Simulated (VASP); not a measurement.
# Ga3Sb (P1) in VASP: density of states with PBE

Aim: the density of states of Ga3Sb with PBE.

Program: VASP 6.6.1. These are calculated values, not measurements. Logs are shortened: lines on timing, memory, paths and dates and some standing lists are left out, and cuts for length are marked.

## (1) The crystal as given

The typed cell holds 8 atoms: a = 5.156 Å, b = 6.193 Å, c = 6.268 Å, α = 119.22°, β = 90.03°, γ = 90.00°.

The cell was built by a generator and needn't be a form met in nature.

## (2) Density of states, PBE

POSCAR

```
Ga3Sb                                   
1.0
    5.1562942071      0.0018284002      0.0096999033
   -0.0023128487      6.1933755112      0.0087818744
   -0.0120699473     -3.0672580441      5.4657654648
  Ga              Sb            
     6     2
Direct
     0.2339223394990274    0.6624886711525875    0.8365480829060928
     0.2336742363471949    0.1757045886483876    0.3770783608785844
     0.2336614163253032    0.1311885574473974    0.8547504441680688
     0.7340768705972543    0.3140658819413880    0.1732104950083223
     0.7338995498390110    0.8012942185673165    0.6326710504457078
     0.7339471169715260    0.8456396680481929    0.1552296283961120
     0.2339799328287473    0.6533020160254344    0.3195530423924150
     0.7336948775919244    0.3240146781692868    0.6904497758046847
```

INCAR.step1

```
  ALGO = Normal
  EDIFF = 1E-7
  ENCUT = 520
  GGA = PE
  ISIF = 2
  ISMEAR = 0
  KPAR = 8
  LASPH = T
  LCHARG = T
  LREAL = F
  LWAVE = F
  NELM = 100
  PREC = Accurate
  SIGMA = 0.1
```

KPOINTS.step1

```
k-points
0
Gamma
  4 4 4
```

INCAR.step2

```
  ALGO = Normal
  EDIFF = 1E-7
  ENCUT = 520
  GGA = PE
  ICHARG = 11
  ISIF = 2
  ISMEAR = -5
  KPAR = 8
  LASPH = T
  LCHARG = F
  LORBIT = 11
  LREAL = F
  LWAVE = F
  NEDOS = 2001
  NELM = 100
  PREC = Accurate
  SIGMA = 0.1
```

KPOINTS.step2

```
k-points
0
Gamma
  6 6 6
```

Potentials or basis: VASP PAW PBE potentials, release 64 (Ga_d, Sb).

Run with:

```
cat potpaw_PBE.64/Ga_d/POTCAR potpaw_PBE.64/Sb/POTCAR > POTCAR
cp INCAR.step1 INCAR
cp KPOINTS.step1 KPOINTS
mpirun -np 8 vasp_std > vasp.out
cp INCAR.step2 INCAR
cp KPOINTS.step2 KPOINTS
mpirun -np 8 vasp_std > vasp.out
```

OUTCAR:

```text
EDIFF = 1E-7
   ENCUT = 520
   GGA = PE
   ICHARG = 11
   ISIF = 2
   ISMEAR = -5
   LASPH = T
   LORBIT = 11
   LREAL = F
   NELM = 100
   PREC = Accurate

 ion  position               nearest neighbor table
   1  0.234  0.662  0.837-   3 2.85   7 3.06   8 3.16   8 3.16   7 3.21
   2  0.234  0.176  0.377-   7 3.08   8 3.10   8 3.10   7 3.15
   3  0.234  0.131  0.855-   1 2.85   7 3.12   7 3.21   8 3.21   8 3.22
   4  0.734  0.314  0.173-   6 2.85   8 3.06   7 3.16   7 3.17   8 3.21
   5  0.734  0.801  0.633-   8 3.08   7 3.09   7 3.10   8 3.15
   6  0.734  0.846  0.155-   4 2.85   8 3.12   7 3.21   7 3.21   8 3.21
   7  0.234  0.653  0.320-   1 3.06   2 3.08   5 3.09   5 3.10   3 3.12   2 3.15   4 3.16   4 3.17
                             3 3.21   6 3.21   1 3.21   6 3.21
   8  0.734  0.324  0.690-   4 3.06   5 3.08   2 3.10   2 3.10   6 3.12   5 3.15   1 3.16   1 3.16
                             4 3.21   6 3.21   3 3.21   3 3.22

  LATTYP: Found a triclinic cell.
 ALAT       =     6.3042434798
 B/A-ratio  =     0.9824148114
 C/A-ratio  =     0.8179099794
 COS(alpha) =     0.0000161759
 COS(beta)  =     0.0004720136
 COS(gamma) =     0.4971067653

  Lattice vectors:

 A1 = (  -0.0143827960,   3.1261174671,   5.4745473392)
 A2 = (  -0.0023128487,   6.1933755112,   0.0087818744)
 A3 = (  -5.1562942071,  -0.0018284002,  -0.0096999033)

Analysis of symmetry for initial positions (statically):
=====================================================================
 Subroutine PRICEL returns:
 Original cell was already a primitive cell.

 Routine SETGRP: Setting up the symmetry group for a
 triclinic supercell.

 Subroutine GETGRP returns: Found  1 space group operations
 (whereof  1 operations were pure point group operations)
 out of a pool of  2 trial point group operations.

The static configuration has the point symmetry C_1 .

Analysis of symmetry for dynamics (positions and initial velocities):
=====================================================================
 Subroutine PRICEL returns:
 Original cell was already a primitive cell.

 Routine SETGRP: Setting up the symmetry group for a
 triclinic supercell.

 Subroutine GETGRP returns: Found  1 space group operations
 (whereof  1 operations were pure point group operations)
 out of a pool of  2 trial point group operations.

The dynamic configuration has the point symmetry C_1 .

 Subroutine INISYM returns: Found  1 space group operations
 (whereof  1 operations are pure point group operations),
 and found     1 'primitive' translations

----------------------------------------------------------------------------------------

                                     Primitive cell

  volume of cell :     174.6882

  direct lattice vectors                    reciprocal lattice vectors
     5.156294207  0.001828400  0.009699903     0.193936824  0.000071759  0.000468537
    -0.002312849  6.193375511  0.008781874    -0.000227524  0.161334379  0.090536528
    -0.012069947 -3.067258044  5.465765465    -0.000343807 -0.000259344  0.182810693

  length of vectors
     5.156303655  6.193382169  6.267599996     0.193937404  0.185001882  0.182811201

  position of ions in fractional coordinates (direct lattice)
     0.233922339  0.662488671  0.836548083
     0.233674236  0.175704589  0.377078361
     0.233661416  0.131188557  0.854750444
     0.734076871  0.314065882  0.173210495
     0.733899550  0.801294219  0.632671050
     0.733947117  0.845639668  0.155229628
     0.233979933  0.653302016  0.319553042
     0.733694878  0.324014678  0.690449776

  ion indices of the primitive-cell ions
   primitive index   ion index
                 1           1
                 2           2
                 3           3
                 4           4
                 5           5
                 6           6
                 7           7
                 8           8

----------------------------------------------------------------------------------------

 KPOINTS: k-points

Automatic generation of k-mesh.
 Grid dimensions read from file:
 generate k-points for:    6    6    6

 Generating k-lattice:

  Cartesian coordinates                     Fractional coordinates (reciprocal lattice)
     0.032322804  0.000011960  0.000078089     0.166666667 -0.000000000 -0.000000000
    -0.000037921  0.026889063  0.015089421    -0.000000000  0.166666667 -0.000000000
    -0.000057301 -0.000043224  0.030468449     0.000000000  0.000000000  0.166666667

  Length of vectors
     0.032322901  0.030833647  0.030468533

  Shift w.r.t. Gamma in fractional coordinates (k-lattice)
     0.000000000  0.000000000  0.000000000

 TETIRR: Found    648 inequivalent tetrahedra from     1296

 Subroutine IBZKPT returns following result:
 ===========================================

 Found    112 irreducible k-points:

 Following reciprocal coordinates:
            Coordinates               Weight
  0.000000  0.000000  0.000000      1.000000
  0.166667  0.000000  0.000000      2.000000
  0.333333  0.000000  0.000000      2.000000
  0.500000 -0.000000  0.000000      1.000000
 -0.000000  0.166667  0.000000      2.000000
  0.166667  0.166667  0.000000      2.000000
[... 16 lines left out ...]
  0.333333  0.000000  0.166667      2.000000
  0.500000  0.000000  0.166667      2.000000
 [... further k-points ...]
   k-points           NKPTS =    112   k-points in BZ     NKDIM =    112   number of bands    NBANDS=     52
   number of dos      NEDOS =   2001   number of ions     NIONS =      8
   total plane-waves  NPLWV =  92160
   dimension x,y,z NGX =    40 NGY =   48 NGZ =   48
   dimension x,y,z NGXF=    80 NGYF=   96 NGZF=   96
   ions per type =               6   2
   NGX,Y,Z   is equivalent  to a cutoff of  12.90, 12.88, 12.73 a.u.
   NGXF,Y,Z  is equivalent  to a cutoff of  25.79, 25.77, 25.46 a.u.
 SYSTEM =  unknown system
   PREC   = accura    normal or accurate (medium, high low for compatibility)
   ISTART =      0    job   : 0-new  1-cont  2-samecut
   ICHARG =     11    charge: 1-file 2-atom 10-const
   ISPIN  =      1    spin polarized calculation?
   LNONCOLLINEAR =      F non collinear calculations
   LSORBIT =      F    spin-orbit coupling
   LASPH  =      T    aspherical Exc in radial PAW
   ENCUT  =  520.0 eV  38.22 Ry    6.18 a.u.   9.59 11.52 11.65*2*pi/ulx,y,z
   NELM   =    100;   NELMIN=  2; NELMDL=  0     # of ELM steps
   EDIFF  = 0.1E-06   stopping-criterion for ELM
   LREAL  =      F    real-space projection
   EDIFFG = 0.1E-05   stopping-criterion for IOM
   NSW    =      0    number of steps for IOM
   IBRION =     -1    ionic relax: 0-MD 1-quasi-New 2-CG
   NFREE  =      0    steps in history (QN), initial steepest desc. (CG)
   ISIF   =      2    stress and relaxation
   ISYM   =      2    0-nonsym 1-usesym 2-fastsym
   POTIM  = 0.5000    time-step for ionic-motion
   TEBEG  =    0.0;   TEEND  =   0.0 temperature during run
   PSTRESS=    0.0 pullay stress
   NELECT =      88.0000    total number of electrons
   NUPDOWN=      -1.0000    fix difference up-down
   EMIN   =  10.00;   EMAX   =-10.00  energy-range for DOS
   EFERMI =   0.00;   METHOD = LEGACY
   ISMEAR =    -5;   SIGMA  =   0.10  broadening in eV -4-tet -1-fermi 0-gaus
   EFERMI_NEDOS =   21; number of points for ismear=-14 and -15
   IALGO  =     38    algorithm
   IMIX   =      4    mixing-type and parameters
     AMIX     =   0.40;   BMIX     =  1.00
     AMIX_MAG =   1.60;   BMIX_MAG =  1.00
  volume/ion in A,a.u.               =      21.84       147.36
  Fermi-wavevector in a.u.,A,eV,Ry     =   1.302610  2.461577 23.086281  1.696794
  Thomas-Fermi vector in A             =   2.433667
   LORBIT       =     11    0 simple, 1 ext, 2 COOP (PROOUT), +10 PAW based schemes
   GGA     = PE    functional components
   LHFCALC =     F    Hartree Fock is set to
   AEXX    =    0.0000 exact exchange contribution
   IVDW    =     0    specifies the selected vdW correction
   LEPSILON=     F    determine dielectric tensor
   LRPA    =     F    only Hartree local field effects (RPA)
 non-spin polarized calculation
 Fermi weights with tetrahedron method with Bloechl corrections
  energy-cutoff  :      520.00
  volume of cell :      174.69
 maximum number of plane-waves:      4728
 NGX is ok and might be reduce to    40

 number of electron      88.0000004 magnetization

 Free energy of the ion-electron system (eV)
  ---------------------------------------------------
  ext. energy  EPLUGINS =         0.00000000
  ---------------------------------------------------
  free energy    TOTEN  =       -25.21004431 eV

  energy without entropy =      -25.21004431  energy(sigma->0) =      -25.21004431

 E-fermi :   6.0619     XC(G=0): -10.5404

 val. band max:        6.2328741965   @ k =  -0.0000   0.3333   0.3333
 cond. band min:       5.9445769922   @ k =   0.0000   0.0000   0.0000
 fundamental gap:     -0.2882972042
 Fermi energy:         6.0618611138

 k-point     1 :       0.0000    0.0000    0.0000
  band No.  band energies     occupation
      1      -8.8993      2.00000
      2      -8.8797      2.00000
      3      -8.8703      2.00000
      4      -8.8685      2.00000
      5      -8.8570      2.00000
      6      -8.8512      2.00000
[... 44 lines left out ...]
     51       8.6007      0.00000
     52       9.3982      0.00000

 k-point     2 :       0.1667    0.0000    0.0000
  band No.  band energies     occupation
      1      -8.8965      2.00000
      2      -8.8909      2.00000
      3      -8.8769      2.00000
      4      -8.8584      2.00000
      5      -8.8550      2.00000
      6      -8.8418      2.00000
[... 44 lines left out ...]
     51       9.3647      0.00000
     52       9.7789      0.00000

 k-point     3 :       0.3333    0.0000    0.0000
  band No.  band energies     occupation
      1      -8.8951      2.00000
      2      -8.8894      2.00000
      3      -8.8717      2.00000
      4      -8.8677      2.00000
      5      -8.8490      2.00000
      6      -8.8439      2.00000
[... 44 lines left out ...]
     51      10.7098      0.00000
     52      10.9876      0.00000
[... 1046 lines left out ...]
 k-point    23 :       0.3333    0.0000    0.1667
  band No.  band energies     occupation
      1      -8.8886      2.00000
      2      -8.8866      2.00000
      3      -8.8715      2.00000
      4      -8.8613      2.00000
      5      -8.8452      2.00000
      6      -8.8403      2.00000
[... 44 lines left out ...]
     51      10.0643      0.00000
     52      10.7026      0.00000

 k-point    24 :       0.5000    0.0000    0.1667
  band No.  band energies     occupation
      1      -8.8816      2.00000
      2      -8.8815      2.00000
      3      -8.8718      2.00000
      4      -8.8717      2.00000
      5      -8.8442      2.00000
      6      -8.8438      2.00000
[... 44 lines left out ...]
     51      10.9359      0.00000
     52      11.0864      0.00000

 [... further k-points ...]
[... 5 lines left out ...]
  --------------------------------------------------------------------------------------
  -------------------------------------------------------------------------------------
  Total        0.7116661      0.2438876      0.7251068     -0.0105579      0.1685395     -0.0554911
  in kB        6.5271459      2.2368495      6.6504189     -0.0968330      1.5457833     -0.5089443
  external PRESSURE =       5.1381381 kB  Pullay stress =       0.0000000 kB

 VOLUME and BASIS-vectors are now :
 -----------------------------------------------------------------------------
  energy-cutoff  :      520.00
  volume of cell :      174.69
      direct lattice vectors                 reciprocal lattice vectors
     5.156294207  0.001828400  0.009699903     0.193936824  0.000071759  0.000468537
    -0.002312849  6.193375511  0.008781874    -0.000227524  0.161334379  0.090536528
    -0.012069947 -3.067258044  5.465765465    -0.000343807 -0.000259344  0.182810693

 POSITION                                       TOTAL-FORCE (eV/Angst)
 -----------------------------------------------------------------------------------
      1.19454      1.53756      4.58046        -0.003055      0.038043      0.066896
      1.19994     -0.06796      2.06483        -0.002614     -0.008166     -0.092676
      1.19421     -1.80881      4.67528        -0.000867     -0.042338      0.068926
      3.78230      1.41519      0.95661        -0.000482     -0.040249     -0.066949
      3.77471      3.02349      3.47219         0.004249      0.000921      0.092474
      3.78062      4.76258      0.86299         0.002753      0.040202     -0.068103
      1.20110      3.06642      1.75461        -0.009763      0.011929     -0.024647
      3.77406     -0.10970      3.78380         0.009780     -0.000342      0.024079
 -----------------------------------------------------------------------------------
    total drift:                               -0.000159     -0.000727      0.000469

  FREE ENERGIE OF THE ION-ELECTRON SYSTEM (eV)
  ---------------------------------------------------
  free  energy   TOTEN  =       -25.2100443111 eV

  energy  without entropy=      -25.2100443111  energy(sigma->0) =      -25.21004431

 total charge

# of ion       s       p       d       tot
------------------------------------------
    1        1.075   0.458   9.952  11.485
    2        1.071   0.454   9.951  11.477
    3        1.083   0.446   9.949  11.478
    4        1.075   0.458   9.952  11.485
    5        1.071   0.454   9.951  11.476
    6        1.083   0.445   9.949  11.477
    7        1.214   1.139   0.036   2.389
    8        1.214   1.139   0.036   2.389
--------------------------------------------------
tot          8.885   4.993  59.776  73.655
```

It took 1.7 min on 8 MPI ranks of Intel Xeon 6975P-C (Granite Rapids), shared host; peak memory 0.81 GiB.

What came out:

- Valence electrons inside the program's atomic spheres: Ga 11.48; Sb 2.39

States per cell in windows of 1 eV (zero at the Fermi level; states under -8 eV left out):
| from (eV) | total | Sb8_p | Sb7_p | Ga6_p | Ga3_p | Ga4_p | Ga1_p |
| --- | --- | --- | --- | --- | --- | --- | --- |
| -8.0 | 2.06 | 0.04 | 0.04 | 0.01 | 0.01 | 0.01 | 0.01 |
| -7.0 | 2.76 | 0.07 | 0.07 | 0.02 | 0.02 | 0.02 | 0.02 |
| -6.0 | 2.65 | 0.06 | 0.06 | 0.02 | 0.02 | 0.02 | 0.02 |
| -5.0 | 2.77 | 0.07 | 0.07 | 0.03 | 0.03 | 0.03 | 0.03 |
| -4.0 | 2.35 | 0.11 | 0.11 | 0.05 | 0.05 | 0.05 | 0.05 |
| -3.0 | 3.69 | 0.24 | 0.24 | 0.10 | 0.10 | 0.10 | 0.10 |
| -2.0 | 3.73 | 0.27 | 0.27 | 0.10 | 0.10 | 0.10 | 0.10 |
| -1.0 | 3.47 | 0.25 | 0.25 | 0.10 | 0.10 | 0.10 | 0.10 |
| 0.0 | 3.73 | 0.17 | 0.17 | 0.15 | 0.15 | 0.16 | 0.16 |
| 1.0 | 3.53 | 0.16 | 0.16 | 0.16 | 0.16 | 0.16 | 0.16 |
| 2.0 | 4.67 | 0.22 | 0.22 | 0.23 | 0.23 | 0.22 | 0.22 |
| 3.0 | 3.46 | 0.17 | 0.17 | 0.18 | 0.19 | 0.17 | 0.17 |
| 4.0 | 0.63 | 0.04 | 0.04 | 0.04 | 0.03 | 0.04 | 0.03 |
| 5.0 | 0.00 | 0.00 | 0.00 | 0.00 | 0.00 | 0.00 | 0.00 |

Caveat: tetrahedron occupations give inexact forces and stress in metals.
